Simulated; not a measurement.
Method: DFT PBE, scalar-relativistic, plane waves, PAW. All cells share a 420 eV cutoff and Γ-centred k meshes spaced at most about 0.3 Å⁻¹ (about 0.25 or finer for metals, 2π included). No spin polarisation.

All energies are static (0 K, no zero-point motion).

Compare these two cells of Zr4H, each relaxed at this level.

1.

Space group I-43m (No. 217). a = 5.909 Å, b = 5.909 Å, c = 5.909 Å, α = 90.00°, β = 90.00°, γ = 90.00°
```
atom  site  symmetry       x       y       z
  Zr    8c       .3m  0.1929  0.1929  0.1929
   H    2a      -43m  0.0000  0.0000  0.0000
```

2.

Space group P4/m (No. 83). a = 5.757 Å, b = 5.757 Å, c = 2.982 Å, α = 90.00°, β = 90.00°, γ = 90.00°
```
atom  site  symmetry       x       y       z
  Zr    4j       m..  0.6829  0.8206  0.0000
   H    1b     4/m..  0.0000  0.0000  0.5000
```

Question: Which would you expect to be lower, and how large is the difference?

Answer: Cell 1 is lower, by 115 meV/atom. Cell 1 has space group I-43m (No. 217), 20.6 Å³/atom and no gap on its mesh; cell 2 has space group P4/m (No. 83), 19.8 Å³/atom and no gap. Counting Zr atoms around H (those within 1.25 times the shortest such distance or 1.15 times the sum of covalent radii, 1.27 where that leaves under three), cell 1 has H 4 and cell 2 has H 8. The lower one is the more open, so pressure narrows the difference. Even the lower one lies +0.31 eV/atom against the reference forms of the elements (uncorrected), so neither is stable at this level. Both come from invented guesses. The lowest form computed isn't among them: it has space group Amm2 (No. 38), 19.1 Å³/atom and lies 0.41 eV/atom below the best shown.

With hydrogen, zero-point motion can shift such differences by 10 meV/atom or more. Cells relaxed within their symmetry can be saddle points. Some types were kept out of the candidates beforehand, so the set may lack a known form.
